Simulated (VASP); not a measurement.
# BeS: surface energy

BeS, slab, 20 atoms in the cell. RPBE; PAW potentials S, Be (PBE set).

Crystal: BeS, F-43m; Vacuum (Å): 12; k-point spacing in the plane (1/Å): 0.35; Face: (1 1 0); Atomic planes: 10; Free planes on each face: all; Starting cell: bulk cell relaxed first with the same functional.

## Input

INCAR.step1:
```
SYSTEM = BeS
PREC = Accurate ; ENCUT = 390
EDIFF = 1E-7 ; ISMEAR = 0
SIGMA = 0.05 ; LREAL = .FALSE.
LASPH = .TRUE. ; ALGO = Normal
NELM = 120 ; LWAVE = .FALSE.
LCHARG = .FALSE. ; GGA = RP
KPAR = 8
```

INCAR.step3, as INCAR.step1 but for:
```
+ LVHAR = .TRUE.
+ LVACPOTAV = .TRUE.
+ LDIPOL = .TRUE.
+ IDIPOL = 3
+ DIPOL = 0.5 0.5 0.5
+ IBRION = 2
+ NSW = 80
+ EDIFFG = -0.005
+ ISIF = 2
```

KPOINTS.step1:
```
Automatic mesh
0
Gamma
  6 4 31
  0 0 0
```

KPOINTS.step2:
```
Automatic mesh
0
Gamma
  6 4 1
  0 0 0
```

POSCAR.step1:
```
BeS
1.0
    3.4766117610      0.0000000000      0.0000000000
    0.0000000000      4.9166715034      0.0000000000
    1.7383058805      2.4583357517      1.7383058805
S Be
1 1
Direct
    0.5000000000      0.7500000000      0.0000000000
    0.0000000000      0.0000000000      0.0000000000
```

POSCAR.step2:
```
BeS
1.0
    3.4766117610      0.0000000000      0.0000000000
    0.0000000000      4.9166715034      0.0000000000
    0.0000000000      0.0000000000     27.6447529223
S Be
10 10
Direct
    0.7500000000      0.0000000000      0.2170393788
    0.2500000000      0.5000000000      0.2799195168
    0.7500000000      0.0000000000      0.3427996549
    0.2500000000      0.5000000000      0.4056797929
    0.7500000000      0.0000000000      0.4685599310
    0.2500000000      0.5000000000      0.5314400690
    0.7500000000      0.0000000000      0.5943202071
    0.2500000000      0.5000000000      0.6572003451
    0.7500000000      0.0000000000      0.7200804832
    0.2500000000      0.5000000000      0.7829606212
    0.2500000000      0.2500000000      0.2170393788
    0.7500000000      0.7500000000      0.2799195168
    0.2500000000      0.2500000000      0.3427996549
    0.7500000000      0.7500000000      0.4056797929
    0.2500000000      0.2500000000      0.4685599310
    0.7500000000      0.7500000000      0.5314400690
    0.2500000000      0.2500000000      0.5943202071
    0.7500000000      0.7500000000      0.6572003451
    0.2500000000      0.2500000000      0.7200804832
    0.7500000000      0.7500000000      0.7829606212
```

Commands (each step's output is kept before the next begins):
```
cat potpaw_PBE.64/S/POTCAR potpaw_PBE.64/Be/POTCAR > POTCAR
cp INCAR.step1 INCAR
cp KPOINTS.step1 KPOINTS
cp POSCAR.step1 POSCAR
mpirun -np 8 vasp_std > vasp.out
rm WAVECAR CHG
cp KPOINTS.step2 KPOINTS
cp POSCAR.step2 POSCAR
mpirun -np 8 vasp_std > vasp.out
rm WAVECAR CHG
cp INCAR.step3 INCAR
mpirun -np 8 vasp_std > vasp.out
```

## Result

- Surface energy (J/m²): 0.47
- Surface energy, atoms not relaxed (J/m²): 1.03

Ionisation potential: 6.42 eV on both faces.

Electron affinity: 3.43 eV on both faces.

Spacings from the top against the bulk: -11.0 %, +2.2 %, -0.1 %.

Limits: The face is cut as in the bulk; no reconstruction is tried; band edges are those on the mesh, and even and odd meshes hold different points.

VASP 6.6.1 took 1376 s on 8 cores (Intel Xeon Platinum 8375C @ 2.90GHz (Ice Lake)), a shared host.
